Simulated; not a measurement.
Input deck for the program, then the block of the output on the nuclei.

The cell is a Materials Project structure (computed, not necessarily an observed phase), its atoms then relaxed with PBE in this cell.

```yaml
crystal:
  lattice:
    - [4.869578618, 2.811452526, 3.8620544543]
    - [-4.869578618, 2.811452526, 3.8620544543]
    - [0.0, -5.6229050519, 3.8620544543]
  atoms:
    - { symbol: Sr, position: [0.25, 0.617661521, 0.882338479] }
    - { symbol: Sr, position: [0.617661521, 0.882338479, 0.25] }
    - { symbol: Sr, position: [0.117661521, 0.75, 0.382338479] }
    - { symbol: Sr, position: [0.382338479, 0.117661521, 0.75] }
    - { symbol: Sr, position: [0.75, 0.382338479, 0.117661521] }
    - { symbol: Sr, position: [0.882338479, 0.25, 0.617661521] }
    - { symbol: In, position: [0.25, 0.25, 0.25] }
    - { symbol: In, position: [0.75, 0.75, 0.75] }
    - { symbol: Rh, position: [0.5, 0.5, 0.5] }
    - { symbol: Rh, position: [0.0, 0.0, 0.0] }
    - { symbol: O, position: [0.0399932646, 0.9055685169, 0.7116497721] }
    - { symbol: O, position: [0.0944314831, 0.2883502279, 0.9600067354] }
    - { symbol: O, position: [0.5944314831, 0.4600067354, 0.7883502279] }
    - { symbol: O, position: [0.4600067354, 0.7883502279, 0.5944314831] }
    - { symbol: O, position: [0.7883502279, 0.5944314831, 0.4600067354] }
    - { symbol: O, position: [0.9055685169, 0.7116497721, 0.0399932646] }
    - { symbol: O, position: [0.5399932646, 0.2116497721, 0.4055685169] }
    - { symbol: O, position: [0.9600067354, 0.0944314831, 0.2883502279] }
    - { symbol: O, position: [0.4055685169, 0.5399932646, 0.2116497721] }
    - { symbol: O, position: [0.2116497721, 0.4055685169, 0.5399932646] }
    - { symbol: O, position: [0.7116497721, 0.0399932646, 0.9055685169] }
    - { symbol: O, position: [0.2883502279, 0.9600067354, 0.0944314831] }
kpoints:
  mp_grid: { grid: [3, 3, 3] }
scf:
  occupations: { method: fermi_dirac, width: 0.02 }
hamiltonian:
  xc: r2scan
  pseudopotentials: { kind: paw }
output:
  forces: true
  stress: true
  populations: true
  efg:
    quadrupole_moments_barn: { Sr: 0.305, In: 0.772, O: -0.02558 }
    contact_densities: true
```

```sh
dft run input.yaml --threads 1 --pin off --max-ram 2560MiB --backend cpu --events-out ev --progress --plain --runs-dir out
```

Of the output, the block on the nuclei alone is shown; the set-up, the SCF iterations, energies, forces and stress are cut. One atom of each set with nearly equal values is shown.

```
--- PAW observables at the nuclei: V_zz in 10²¹ V/m², potentials from the cell's mean, atoms counted from 1 ---
  atom   1  Sr V_zz =    +4.101038   η = 0.0075   by run symmetry: allowed   C_q = +30.2446 MHz
            electrostatic potential = -5512.311312 V   contact ρ = 400756.502303 e/Å³
  atom   7  In V_zz =    -8.815801   η = 0.0000   by run symmetry: allowed   C_q = -164.5635 MHz
            electrostatic potential = -7940.627562 V   contact ρ = 1132201.203630 e/Å³
  atom   9  Rh V_zz =    +3.282472   η = 0.0000   by run symmetry: allowed
            electrostatic potential = -7017.257669 V   contact ρ = 789324.997968 e/Å³
  atom  11  O  V_zz =    -6.394696   η = 0.8232   by run symmetry: allowed   C_q = +3.9553 MHz
            electrostatic potential = -626.700914 V   contact ρ = 2152.740245 e/Å³
```

The run took 31 s of wall time (31 s of CPU time) and 1.2 GiB at its peak, on 1 thread of Intel Xeon 6975P-C (Granite Rapids) (x86_64; 48 cores open to the job, memory cap 2.5 GiB, no GPU), a shared host with a load of 0.7 a core.

At this cell the principal stresses reach 5 GPa in size with r2SCAN, which can matter for small gradients. Without spin–orbit coupling (the program notes it for In, Rh and Sr) the gradients can shift by some per cent, and by up to a factor of two, as the program warns. With these PAW files V_zz is typically within 2 to 3 % of all-electron values, but misses above 10 % occur on Rh.
